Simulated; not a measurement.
A trial structure of Mg5Te2 was built thus: random cell by space group and Wyckoff sites (P4/mmm, No. 123). The dimensions are guesses.

```
Mg Te
1.0
     5.19930    0.00000    0.00000
     0.00000    5.19930    0.00000
     0.00000    0.00000    6.23851
Mg Te
5 2
Direct
  0.00000 0.50000 0.70632
  0.50000 0.00000 0.70632
  0.00000 0.50000 0.29368
  0.50000 0.00000 0.29368
  0.00000 0.00000 0.00000
  0.50000 0.50000 0.00000
  0.50000 0.50000 0.50000
```

The calculation used an electronic-structure code, DFT PBE, scalar-relativistic, plane waves, PAW. Cutoff 420 eV, Gaussian smearing, Γ-centred meshes. Cell and atoms relax first on a coarse mesh, the cell is then made exact in the group found at 0.06 to 0.08 Å, and last on a converged mesh; the steps can't lower the symmetry of their start. No spin polarisation.

A guess keeps its type if space group and coordination stay and the shape of the cell changes little (axis ratios within about 15 %, angles within 6°); the volume may change.

Task: Does it keep its structure type, or change into something else?

Result: It doesn't keep its type. The symmetry stays P4/mmm (No. 123). The volume per atom grows by 7.9 %, from 24.1 to 26.0 Å³. The shortest distance goes from 2.57 Å (Mg–Mg) to 3.10 Å (Mg–Te). The ratio c/a of the conventional cell changes by a factor of 1.74. Counting neighbours within 15 % of an atom's shortest distance, the start has Mg 3/8, Te 10 and the end Mg 10/12, Te 8/12. In detail, at the end Mg on a site of symmetry 2mm is surrounded by 2 Te at 3.10 Å, 6 Mg at 3.13–3.32 Å and 2 Te at 3.32 Å; Mg on a site of symmetry 4/mmm has 4 Te at 3.13 Å and 8 Mg at 3.32 Å; around Te on its first site lie 12 Mg at 3.13–3.32 Å; 1 more site not described.

```cif
data_structure
_symmetry_space_group_name_H-M 'P 1'
_symmetry_Int_Tables_number 1
_cell_length_a 4.4312
_cell_length_b 4.4312
_cell_length_c 9.2701
_cell_angle_alpha 90.000
_cell_angle_beta 90.000
_cell_angle_gamma 90.000
_cell_volume 182.03
loop_
_atom_site_label
_atom_site_type_symbol
_atom_site_fract_x
_atom_site_fract_y
_atom_site_fract_z
_atom_site_occupancy
Mg1 Mg 0.00000 0.50000 0.73360 1
Mg2 Mg 0.50000 0.00000 0.73360 1
Mg3 Mg 0.00000 0.50000 0.26640 1
Mg4 Mg 0.50000 0.00000 0.26640 1
Mg5 Mg 0.00000 0.00000 0.00000 1
Te1 Te 0.50000 0.50000 0.00000 1
Te2 Te 0.50000 0.50000 0.50000 1
```

The zero of energy is the elements' standard structures at the same level; no fitted shifts are applied.

Task: At what energy does it end?

Result: −0.23 eV/atom.

The last run used an 8×8×4 mesh (in the run's order of axes) for its 7-atom cell and Gaussian smearing of 0.10 eV. These runs have no spin–orbit coupling, which can matter for Te. The reference form of Te is held partly by dispersion forces, which this level lacks. Symmetry constrained the relaxation, so the result can be a saddle point. Another cell of the same search, in P-1, lies 84 meV/atom lower, so this cell isn't the stable form at this level.

In counts of neighbours, a slash parts the counts of unlike sites.

Cost: 3 of the runs behind this (PBE cell relaxation; inputs of 7 to 14 atoms) took 70 s to 4.2 min of wall time each, on 1 to 4 threads of Intel Xeon at 2.7 GHz. Launch command of the longest: `dft run input.yaml --threads 4 --pin off --max-ram 10240MiB --backend cpu --events-out ev --progress --plain --runs-dir out`. The hosts were shared with other jobs. The program was a development build.
